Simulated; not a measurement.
Au started in the widest void in zincblende BeSe, 65 atoms, charge +1

Method: DFT, PBEsol, PAW, plane waves.

Command:

```sh
dft run in.yaml --threads 8 --pin off --max-ram 118750MiB --runs-dir r --events-out ev --progress --plain --backend cuda --devices 0,
```

The input less its lattice and atoms:

```yaml
crystal:
  symmetry: { detect: false }
kpoints:
  mp_grid: { grid: [1, 1, 1], shift: [0.25, 0.25, 0.25] }
hamiltonian:
  xc: pbesol
total_charge: 1
scf:
  occupations: { method: fermi_dirac, width: 0.01 }
relax:
  f_tol: 0.03
  max_steps: 80
  escape_saddle: false
  adjacent_minimum: "off"
output:
  forces: true
  eigenvalues: true
  populations: true
  charged_corrections: { epsilon: 7 }
```

Start:

```xyz
65
Lattice="10.2576 0.0000 0.0000 0.0000 10.2576 0.0000 0.0000 0.0000 10.2576" Properties=species:S:1:pos:R:3 pbc="T T T"
Be   10.2409   10.2509   10.2347
Be    0.0105    0.0475    5.1141
Be   10.2567    5.0932    0.0025
Be   10.2240    5.1231    5.1599
Be    5.1576    0.0143    0.0126
Be    5.1327    0.0100    5.1547
Be    5.1335    5.1223   10.2397
Be    5.1391    5.1366    5.1286
Be    2.5896    2.5429   10.2372
Be    2.5611    2.5579    5.1540
Be    2.5746    7.7311    0.0091
Be    2.5260    7.6982    5.1282
Be    7.7126    2.5754   10.2380
Be    7.7115    2.5341    5.1296
Be    7.7014    7.7148    0.0007
Be    7.6796    7.6749    5.1537
Be    2.5267    0.0470    2.5855
Be    2.5219   10.2544    7.6821
Be    2.5494    5.1400    2.5541
Be    2.5506    5.1275    7.6968
Be    7.7013   10.2356    2.5101
Be    7.6977    0.0182    7.6694
Be    7.7042    5.1065    2.5375
Be    7.6820    5.1234    7.6608
Be    0.0079    2.5691    2.5346
Be    0.0170    2.5975    7.6769
Be   10.2338    7.7307    2.5853
Be    0.0302    7.7295    7.6988
Be    5.1332    2.5525    2.5784
Be    5.1411    2.5305    7.6974
Be    5.1436    7.6876    2.5610
Be    5.1297    7.6855    7.7167
Se    1.2801    1.3098    1.2532
Se    1.2863    1.3312    6.4234
Se    1.2920    6.4324    1.2836
Se    1.2736    6.4274    6.3572
Se    6.4452    1.2885    1.2706
Se    6.4211    1.2749    6.4480
Se    6.4122    6.3801    1.2641
Se    6.3879    6.4040    6.4189
Se    3.8338    3.8663    1.2873
Se    3.8654    3.8177    6.3838
Se    3.8315    8.9958    1.3198
Se    3.8619    8.9776    6.4042
Se    9.0002    3.8984    1.2978
Se    9.0152    3.8663    6.4015
Se    9.0010    8.9925    1.2795
Se    8.9649    8.9360    6.4281
Se    3.7864    1.2730    3.8015
Se    3.8473    1.3054    8.9814
Se    3.8167    6.4093    3.8504
Se    3.8650    6.4087    8.9659
Se    9.0165    1.2759    3.8490
Se    8.9736    1.2605    8.9747
Se    8.9756    6.3978    3.8663
Se    8.9905    6.3994    8.9785
Se    1.2781    3.8712    3.8142
Se    1.2898    3.8203    8.9852
Se    1.2896    8.9709    3.8655
Se    1.2644    8.9629    8.9451
Se    6.4242    3.8590    3.8188
Se    6.4252    3.8580    8.9467
Se    6.4034    8.9546    3.8273
Se    6.4089    8.9689    8.9806
Au    3.8477    3.8824    3.8519
```

Steps:

```json
{"step": "start", "energy less the first (eV)": "0.000", "largest force component (eV/Å)": "2.454"}
{"step": "1", "energy less the first (eV)": "-1.513", "largest force component (eV/Å)": "0.384"}
{"step": "2", "energy less the first (eV)": "-1.630", "largest force component (eV/Å)": "0.220"}
{"step": "3", "energy less the first (eV)": "-1.654", "largest force component (eV/Å)": "0.046"}
{"step": "4", "energy less the first (eV)": "-1.655", "largest force component (eV/Å)": "0.006"}
```

A structure on the way, about -1.51 eV from the start:

```
Be Se Au
1.0
    10.25764    0.00000    0.00000
     0.00000   10.25764    0.00000
     0.00000    0.00000   10.25764
Be Se Au
32 32 1
Direct
  0.99643 0.99829 0.99705
  0.99790 0.00062 0.49754
  0.99679 0.49972 0.99838
  0.99338 0.50570 0.50525
  0.50233 0.99883 0.99844
  0.50430 0.99260 0.50581
  0.50501 0.50581 0.99537
  0.50642 0.50624 0.50603
  0.24527 0.24366 0.99355
  0.24687 0.24478 0.50666
  0.24880 0.75181 0.99918
  0.24283 0.75452 0.50426
  0.75065 0.24794 0.99726
  0.75734 0.24454 0.50454
  0.75152 0.75125 0.99722
  0.75240 0.75224 0.50116
  0.24797 0.99580 0.24663
  0.24780 0.99852 0.75049
  0.24374 0.50594 0.24465
  0.24542 0.50544 0.75549
  0.75081 0.99765 0.24549
  0.75076 0.00000 0.74999
  0.75523 0.50281 0.24350
  0.75028 0.50114 0.75159
  0.99549 0.24447 0.24341
  0.00047 0.25080 0.74926
  0.99835 0.75170 0.24939
  0.99902 0.75482 0.75138
  0.50520 0.24565 0.24661
  0.50560 0.24298 0.75550
  0.50576 0.75689 0.24541
  0.50050 0.75055 0.75237
  0.12350 0.12103 0.12246
  0.12180 0.12202 0.62712
  0.12123 0.62849 0.12066
  0.12299 0.62778 0.62743
  0.62766 0.12263 0.12205
  0.62756 0.12284 0.62594
  0.62749 0.62804 0.12355
  0.62964 0.62966 0.62857
  0.37340 0.37625 0.10999
  0.37668 0.37402 0.63943
  0.37576 0.87521 0.12119
  0.37424 0.87418 0.62771
  0.87509 0.37459 0.12206
  0.87632 0.37728 0.62750
  0.87541 0.87438 0.12399
  0.87508 0.87736 0.62553
  0.37575 0.10967 0.37490
  0.37526 0.12279 0.87558
  0.37540 0.64104 0.37466
  0.37534 0.62783 0.87536
  0.87479 0.12231 0.37357
  0.87542 0.12486 0.87338
  0.87393 0.62747 0.37446
  0.87614 0.62660 0.87403
  0.10994 0.37634 0.37272
  0.12275 0.37583 0.87489
  0.12327 0.87573 0.37468
  0.12402 0.87545 0.87411
  0.64135 0.37473 0.37592
  0.62714 0.37511 0.87518
  0.62864 0.87572 0.37453
  0.62598 0.87479 0.87482
  0.37574 0.37938 0.37633
```

End:

```xyz
65
Lattice="10.2576 0.0000 0.0000 0.0000 10.2576 0.0000 0.0000 0.0000 10.2576" Properties=species:S:1:pos:R:3 pbc="T T T"
Be   10.2463   10.2482   10.2405
Be   10.2434   10.2452    5.1185
Be   10.2453    5.1260   10.2401
Be   10.2191    5.1602    5.1525
Be    5.1241   10.2465   10.2395
Be    5.1583   10.2207    5.1526
Be    5.1585    5.1604   10.2135
Be    5.2277    5.2312    5.2200
Be    2.5216    2.5235   10.2015
Be    2.4768    2.4797    5.1864
Be    2.5646    7.7051   10.2385
Be    2.5308    7.7380    5.1591
Be    7.7044    2.5664   10.2379
Be    7.7366    2.5326    5.1592
Be    7.6973    7.6991   10.2469
Be    7.7134    7.7150    5.1210
Be    2.5176   10.2064    2.5119
Be    2.5654   10.2433    7.7008
Be    2.4899    5.1891    2.4809
Be    2.5269    5.1701    7.7325
Be    7.7046   10.2445    2.5595
Be    7.6956   10.2557    7.6899
Be    7.7375    5.1696    2.5217
Be    7.7139    5.1283    7.7083
Be   10.2057    2.5208    2.5133
Be   10.2416    2.5672    7.7007
Be   10.2436    7.7055    2.5594
Be   10.2536    7.6981    7.6905
Be    5.1889    2.4891    2.4768
Be    5.1674    2.5300    7.7323
Be    5.1667    7.7386    2.5230
Be    5.1266    7.7155    7.7082
Se    1.2724    1.2747    1.2656
Se    1.2469    1.2486    6.4468
Se    1.2518    6.4483    1.2466
Se    1.2804    6.4196    6.4106
Se    6.4484    1.2519    1.2451
Se    6.4170    1.2830    6.4103
Se    6.4180    6.4204    1.2733
Se    6.4691    6.4708    6.4636
Se    3.8384    3.8403    1.1474
Se    3.8655    3.8688    6.5556
Se    3.8494    8.9765    1.2601
Se    3.8510    8.9830    6.4266
Se    8.9752    3.8512    1.2603
Se    8.9816    3.8529    6.4266
Se    8.9773    8.9783    1.2767
Se    8.9819    8.9839    6.4140
Se    3.8353    1.1480    3.8298
Se    3.8496    1.2681    8.9703
Se    3.8662    6.5547    3.8580
Se    3.8507    6.4343    8.9765
Se    8.9751    1.2680    3.8440
Se    8.9756    1.2836    8.9713
Se    8.9814    6.4341    3.8453
Se    8.9834    6.4209    8.9771
Se    1.1486    3.8381    3.8309
Se    1.2661    3.8515    8.9704
Se    1.2659    8.9766    3.8440
Se    1.2820    8.9772    8.9718
Se    6.5555    3.8692    3.8576
Se    6.4326    3.8526    8.9766
Se    6.4323    8.9829    3.8454
Se    6.4193    8.9850    8.9767
Au    3.8699    3.8617    3.8855
```

Self-consistency was reached.

Time: 7.5 s of wall time on one NVIDIA GB300 with 8 processor threads, on a host shared with other runs; peak host memory 1.9 GiB.

(1) How much energy did the relaxation gain, and which atom moved most?

## Answers

(1) 1.66 eV in 4 steps, from a start with small random displacements (neighbours that lie too close to an added atom are first pushed off); atom 42 (Se) moved 0.18 Å, the median atom 0.05 Å (drift of the whole cell removed).
